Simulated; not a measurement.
Which functional gives which lattice for ScF$_{3}$?

Starting cell:

```cif
data_structure
_symmetry_space_group_name_H-M 'Pm-3m'
_symmetry_Int_Tables_number 221
_cell_length_a 4.0125
_cell_length_b 4.0125
_cell_length_c 4.0125
_cell_angle_alpha 90.000
_cell_angle_beta 90.000
_cell_angle_gamma 90.000
_cell_volume 64.60
loop_
_atom_site_label
_atom_site_type_symbol
_atom_site_symmetry_multiplicity
_atom_site_Wyckoff_symbol
_atom_site_fract_x
_atom_site_fract_y
_atom_site_fract_z
_atom_site_occupancy
Sc1 Sc 1 a 0.00000 0.00000 0.00000 1
F1 F 3 d 0.50000 0.00000 0.00000 1
```

Plane waves and PAW, scalar-relativistic (no spin–orbit coupling), 6×6×6 k-mesh. No spin polarisation. In the setting of the table the starting cell (space group Pm-3m) has 4.012 × 4.012 × 4.012 Å. Each functional was followed to zero pressure by scaling the cell, shape and atoms held, then fitted over four more volumes within ±4 % of it.

Problem. What cell, stiffness and gap does each give?

Solution. 
```json
{"functional": "PBE + D4", "V0 (Å³/atom)": "16.58", "cell": "4.047 × 4.047 × 4.047 Å", "B0 (GPa)": "92", "B′ from the pressures": "4.4", "gap on the mesh": "6.21 eV", "cutoff (eV)": "420"}
{"functional": "r2SCAN + D4", "V0 (Å³/atom)": "16.30", "cell": "4.025 × 4.025 × 4.025 Å", "B0 (GPa)": "99", "B′ from the pressures": "4.4", "gap on the mesh": "7.01 eV", "cutoff (eV)": "500"}
{"functional": "r2SCAN", "V0 (Å³/atom)": "16.37", "cell": "4.030 × 4.030 × 4.030 Å", "B0 (GPa)": "98", "B′ from the pressures": "4.4", "gap on the mesh": "6.98 eV", "cutoff (eV)": "500"}
{"functional": "PBEsol", "V0 (Å³/atom)": "16.25", "cell": "4.020 × 4.020 × 4.020 Å", "B0 (GPa)": "96", "B′ from the pressures": "4.4", "gap on the mesh": "6.26 eV", "cutoff (eV)": "420"}
{"functional": "PBE + D3(BJ)", "V0 (Å³/atom)": "16.59", "cell": "4.048 × 4.048 × 4.048 Å", "B0 (GPa)": "92", "B′ from the pressures": "4.4", "gap on the mesh": "6.20 eV", "cutoff (eV)": "420"}
```

The volumes span 2.1 %, from PBEsol to PBE + D3(BJ). The stiffness doesn't follow the volume steadily: stiffest r2SCAN + D4 (99 GPa at 16.30 Å³/atom), softest PBE + D4 (92 GPa at 16.58 Å³/atom) and PBE + D3(BJ) (92 GPa at 16.59 Å³/atom), yet r2SCAN + D4 is stiffer than PBEsol in a larger cell (99 against 96 GPa). Adding D4 to r2SCAN pulls the cell in by 0.4 %.

Caveats: gaps at these levels are rough, and mostly too small.

Points behind the fit for PBE + D3(BJ):

```tsv
V (Å³/atom)	E − Emin (meV/atom)	P (GPa)
15.925	8.17	4.10
16.257	1.97	1.94
16.589	0.00	0.00
16.920	1.82	-1.74
17.252	7.07	-3.31
```

Cost: 30 of the runs behind this (inputs of 4 atoms) took 0.53 to 1.3 s of wall time each (median 0.6 s), on 4 threads of Arm Neoverse V1. Among them: PBEsol single point (6 runs), 0.58 to 0.59 s each; r2SCAN single point (6 runs), 1.2 s each. Launch command: `dft run input.yaml --threads 4 --pin off --max-ram 8192MiB --backend cpu --events-out ev --progress --plain --runs-dir out`. Each time covers all that its run computed. The hosts were shared, and the program was a development build.
